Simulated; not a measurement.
input.yaml

```yaml
crystal:
  lattice:
    - [-2.0847913414, 2.0847913414, 2.0847913414]
    - [2.0847913414, -2.0847913414, 2.0847913414]
    - [2.0847913414, 2.0847913414, -2.0847913414]
  atoms:
    - { symbol: Na, position: [0.0, 0.0, 0.0] }
hamiltonian:
  xc: pbesol
  pseudopotentials:
    kind: paw_fr
    paw:
      Na: "pseudopotentials/Na.paw"
basis:
  ecutwfc: 420
  fft_grid_basis: typed
kpoints:
  mp_grid: { grid: [11, 11, 11], shift: [0, 0, 0] }
magnetization:
  noncollinear: true
  spin_orbit: true
scf:
  occupations: { method: fermi_dirac, width: 0.1 }
```

Terminal output

```
Warning: the record states the generating functional pbe (its physics header spells it `PBE`), which answers neither for hamiltonian.xc's functional nor for the pbesol family's — results may be inconsistent (PPs are generated against a specific XC)
Engine: dft, x86_64-unknown-linux-gnu
Pseudopotentials: kind: paw_fr
Pseudopotential: Na, paw_fr, valence charge 9, recommended cutoff 420 eV (normal) 
Functional definition: PBEsol
  exchange = pbesol_x
  correlation = pbesol_c
non-collinear run that drives no moment, with spin-orbit: no starting moment large enough to seed its density (crystal.atoms[].spin), no starting occupations that ask for one, no magnetisation constraint and no magnetic field, so the semilocal B_xc is pinned to zero
Crystal: 1 atoms, lattice volume = 36.245 Å³
Basis set: ecut = 420 eV, 683 PW (Γ)
Bands: 18, of which v1, the nominal top of the filled ones, is band 9 counted from 1 (8 counted from 0)
Symmetry: 48 space group operations + 48 with time reversal
Magnetic group: BNS 229.141 (UNI 1643), of the structure as read, at distance tolerance 3.3e-5 Å
k-points: 56 of 1331
Projection manifold: j_resolved (fully-relativistic pseudo-atomic orbitals)
Non-local potential: Na, projectors of the file, l = 0: 3, l = 1: 4, l = 2: 2
PAW form: soft (Blöchl's): semilocal exchange-correlation on the pseudo side does not see the compensation charge
PAW frozen core: Na, regenerated for the run's functional, and the local potential with it (the file was generated under x = pbe(κ = 0.804, μ = 0.2195149727645171), c = pbe(β = 0.06672455060314922))
PAW one-centre angular grid: Na, 110 points (default); XC on 96 Gauss nodes
Initial density: superposition of atomic densities (chi_scale 0.1, normalization cell)
Initial wavefunctions: pseudopotential atomic-orbital guess
Functional: x = pbesol(κ = 0.804, μ = 0.12345679012345678), c = pbesol(β = 0.046)
SCF iter   1: F=—  HF=-1475.905063 eV  |F-HF|=—  |Δ(HF+E_count)|=         —  Δρ=5.56e-3  dr2=1.56e-2  dr2_m=0.00e0 (ungated)  ethr=3.10e-3  |M|=0.00e0 ∫|m|=0.00e0 μB  |m|>n=0.0e0 m-floor=0.0e0 τ_xc=0.0e0  β_m=0.30  ⟨swp⟩=5.3  Hψ=2392  notcnv=0
spin=Noncollinear: Kerker preconditioning applied to the charge; magnetization (m_x, m_y, m_z) channels mix plain (no charge-response kernel on spin).
SCF iter   2: F=—  HF=-1475.902570 eV  |F-HF|=—  |Δ(HF+E_count)|=   2.49e-3  Δρ=3.95e-3  dr2=9.68e-3  dr2_m=0.00e0 (ungated)  ethr=1.73e-4  |M|=0.00e0 ∫|m|=0.00e0 μB  |m|>n=0.0e0 m-floor=0.0e0 τ_xc=0.0e0  β_m=0.65  ⟨swp⟩=1.2  Hψ=743  notcnv=0  defer=22
SCF iter   3: F=—  HF=-1475.900211 eV  |F-HF|=—  |Δ(HF+E_count)|=   2.36e-3  Δρ=1.30e-3  dr2=1.06e-3  dr2_m=0.00e0 (ungated)  ethr=1.08e-4  |M|=0.00e0 ∫|m|=0.00e0 μB  |m|>n=0.0e0 m-floor=0.0e0 τ_xc=0.0e0  β_m=0.82  ⟨swp⟩=2.1  Hψ=608  notcnv=0  defer=24
SCF iter   4: F=—  HF=-1475.900058 eV  |F-HF|=—  |Δ(HF+E_count)|=   1.53e-4  Δρ=8.50e-5  dr2=2.12e-6  dr2_m=0.00e0 (ungated)  ethr=1.18e-5  |M|=0.00e0 ∫|m|=0.00e0 μB  |m|>n=0.0e0 m-floor=0.0e0 τ_xc=0.0e0  β_m=0.91  ⟨swp⟩=1.0  Hψ=429  notcnv=0  defer=24
SCF iter   5: F=—  HF=-1475.900059 eV  |F-HF|=—  |Δ(HF+E_count)|=   1.10e-7  Δρ=4.73e-5  dr2=5.57e-7  dr2_m=0.00e0 (ungated)  ethr=2.36e-8  |M|=0.00e0 ∫|m|=0.00e0 μB  |m|>n=0.0e0 m-floor=0.0e0 τ_xc=0.0e0  β_m=0.96  ⟨swp⟩=2.0  Hψ=681  notcnv=0  defer=24
SCF iter   6: F=-1475.900059 eV  HF=-1475.900059 eV  |F-HF|=1.73e-8  |Δ(HF+E_count)|=   7.61e-8  Δρ=7.84e-6  dr2=2.07e-8  dr2_m=0.00e0 (ungated)  ethr=1.11e-9  |M|=0.00e0 ∫|m|=0.00e0 μB  |m|>n=0.0e0 m-floor=0.0e0 τ_xc=0.0e0  ⟨swp⟩=1.0  Hψ=1347  notcnv=0
SCF 1 converged in 6 iterations: F = -1475.900059 eV  dr2 = 2.07e-8
SCF converged after 6 iterations
Magnetization: |M| = 0.0000 μB,  M = (+0.0000, +0.0000, +0.0000) μB
Absolute magnetization: 0.0000 μB (∫|m|)
  site 0: m = (+0.0000, +0.0000, +0.0000) μB, |m| = 0.0000 μB  (R = 1.49 Å)
Free energy (F): -1475.900059 eV
Harris-Foulkes:  -1475.900059 eV  (|F-HF|=1.73e-8)
Internal energy: -1475.886323 eV  (E = F + TS)
E sigma→0 (E₀):  -1475.893191 eV
Entropy (-TS):   -0.013735 eV (-13.735 meV/atom)
Fermi energy:    1.837831 eV
--- Per-component energies (eV) ---
  E_band       = -239.133917
  E_kinetic    = 120.208888
  E_local      = -1436.287959  (includes V_loc(G=0)·N_el)
  E_nonlocal   = 115.859988
  E_hartree    = 524.413742
  E_xc         = -37.668472
  E_vxc        = -48.688689  (∫ρ·V_xc dr)
  E_paw        = -253.459772  (= ΣΔE_a)
  E_vpaw       = -39.051149  (= ΣTr[D̂ρ^β])
  E_aug_tail   = -0.000022  (compensation charges beyond the density's cutoff)
  E_ewald      = -509.007461
  E_core_change = 0.054745  (= ΣΔE_core)
  E_smearing   = -0.013735  (= −TS)
  E_closure    = 0.000000  (closes the sum)
  Σ components = -1475.900059   (vs F -1475.900059, Δ=0.00e0)
```

Cost: the run behind this needed 2.7 s of wall time on one thread (processor not recorded). The program was a development build.
